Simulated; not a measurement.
**Notes on BaBrF**

```
Ba Br F
1.0
     4.45384   -0.05460    0.02129
    -0.05460    4.54004   -0.00847
     0.03515   -0.01399    7.42449
Ba Br F
2 2 2
Direct
  0.26923 0.28927 0.16791
  0.74973 0.67718 0.81846
  0.23164 0.24220 0.67496
  0.72055 0.76127 0.37731
  0.75032 0.26854 0.98204
  0.20411 0.74937 0.97971
```

Single point with PBEsol, no spin polarisation. Cutoff 420 eV, PAW datasets, 4×4×3 (shifted by 0.5, 0, 0 steps) k mesh, fermi-dirac filling (width 0.0895 eV).

**Electronic structure.** The gap on the k mesh is 5.03 eV; the mesh may miss the band edges, so the true gap of this level can be smaller.
**Stress.** The pressure is 3.3 GPa (compression positive), so with the atoms held at these fractions the cell would first expand; the forces are large, so a full relaxation may end otherwise. The principal stresses 0.2, 3.2, 6.4 GPa differ, so its shape would change too.
**Formation energy.** -2.98 eV an atom against the elements' usual phases (free molecules for gases, crystals otherwise, with no correction for O₂ or N₂), so it is bound against them; other compounds may still compete. Relaxing would lower it.
**Contacts.** Ba–F at 2.22 Å: least valence density 0.55 e/Å³ and ELF 0.19 there. Br–F at 3.12 Å: least valence density 0.09 e/Å³ and ELF 0.05 there, a closed-shell (ionic or weak) contact. Br–Ba at 3.13 Å: least valence density 0.18 e/Å³ and ELF 0.14 there, a closed-shell (ionic or weak) contact. Both are smooth PAW fields, read partly inside the augmentation spheres.
**Forces.** The largest is on Ba2: 3.50 eV/Å, components (-0.76, 2.60, -2.22). It makes 166° with the line to a nearest neighbour, F5 at 2.22 Å, pointing away from it.

Origin: a strained cell with displaced atoms, so it need not be a known compound. Caveats: an odd or shifted mesh can miss the band edges, so this level's true gap may be smaller; atoms or cell far from equilibrium.

Time and hardware: the run behind this (6 atoms in its input) took 14 s (wall time) on 2 threads of Arm Neoverse N1. Launch command: `dft run input.yaml --threads 2 --pin off --max-ram 2560MiB --backend cpu --events-out ev --progress --plain --runs-dir out`. The host was shared with other jobs. The program was a development build.
